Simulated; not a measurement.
YHg in the CsCl-type structure

Method: PBE with spin–orbit coupling; two-component spinors; PAW, 420 eV, Γ-centred 10×10×10 mesh, 0.05 eV Gaussian smearing; PAW files: the program's generated set soft_2.

```
Y Hg
1.0
     3.72826    0.00000    0.00000
     0.00000    3.72826    0.00000
     0.00000    0.00000    3.72826
Y Hg
1 1
Direct
  0.00000 0.00000 0.00000
  0.50000 0.50000 0.50000
```

The start was a prototype's sites filled with these elements; the Crystallography Open Database holds the compound in this structure.

The pressure at this geometry is -0.7 GPa.

Task: Which orbitals carry the states at the Fermi level, and how many states are there?

Result: Within 0.1 eV of it: Y 4d 94 % (shares among the projected shells). The Fermi level sits on a steep edge: the density of states is 1.5, 1.6 and 3.9 states/eV per cell at −0.1, 0 and +0.1 eV.

Density of states (tetrahedra, averaged over 0.3 eV; states/eV per cell of 2 atoms; energy in eV from the Fermi level; projections on Löwdin-orthogonalised atomic orbitals, summed over sites):

```tsv
E	total	Y 4d	Hg 5d	Hg 6s	Y 5s	Y 4p
-6.70	11.9	0.4	10.7	0.4	0.3	0.0
-6.40	7.8	0.2	7.4	0.1	0.1	0.0
-6.10	1.0	0.0	0.7	0.2	0.1	0.0
-5.80	0.5	0.0	0.1	0.2	0.1	0.0
-5.50	0.6	0.1	0.1	0.3	0.1	0.0
-5.20	0.9	0.1	0.1	0.5	0.1	0.0
-4.90	1.3	0.3	0.2	0.7	0.1	0.0
-4.60	1.1	0.3	0.1	0.6	0.0	0.0
-4.30	0.5	0.2	0.0	0.3	0.0	0.0
-4.00	0.2	0.1	0.0	0.1	0.0	0.0
-3.70	0.1	0.1	0.0	0.1	0.0	0.0
-3.40	0.1	0.0	0.0	0.0	0.0	0.0
-3.10	0.1	0.1	0.0	0.0	0.1	0.0
-2.80	0.2	0.1	0.0	0.0	0.1	0.0
-2.50	0.3	0.1	0.0	0.0	0.1	0.0
-2.20	0.5	0.2	0.0	0.0	0.2	0.0
-1.90	0.9	0.5	0.0	0.0	0.3	0.0
-1.60	1.6	0.9	0.0	0.0	0.4	0.0
-1.30	1.6	0.9	0.0	0.0	0.4	0.0
-1.00	1.1	0.7	0.0	0.0	0.1	0.0
-0.70	1.0	0.7	0.0	0.0	0.1	0.0
-0.40	1.4	0.9	0.0	0.0	0.1	0.0
-0.10	1.6	1.1	0.0	0.0	0.0	0.0
0.20	3.0	2.6	0.1	0.0	0.0	0.0
0.50	0.2	0.1	0.0	0.0	0.0	0.0
0.80	2.4	2.0	0.0	0.1	0.1	0.0
1.10	2.6	2.1	0.0	0.1	0.2	0.0
1.40	2.2	1.7	0.0	0.1	0.2	0.0
1.70	2.2	1.7	0.0	0.0	0.1	0.0
2.00	1.5	1.1	0.0	0.0	0.1	0.0
2.30	1.5	1.1	0.0	0.0	0.1	0.0
2.60	2.1	1.6	0.0	0.1	0.1	0.0
2.90	3.0	2.7	0.1	0.0	0.0	0.0
```

The calculation's cell holds 31 valence electrons, an odd number. Without magnetic order each Kramers pair of bands takes two, so one stays part-filled and the crystal must be a metal. (Only strong correlation, outside this picture, could make a Mott insulator of it.)

Wall times with 2 atoms in the input: PBE single point, 10 s; PBE single point with spin-orbit coupling, 14 s. They ran on 2 threads of Arm Neoverse V1. Launch command: `dft run input.yaml --threads 2 --pin off --max-ram 2662MiB --backend cpu --events-out ev --progress --plain --runs-dir out`. The times give a sense of scale, and aren't a controlled comparison. The hosts were shared, so the times are rough. The program was a development build.
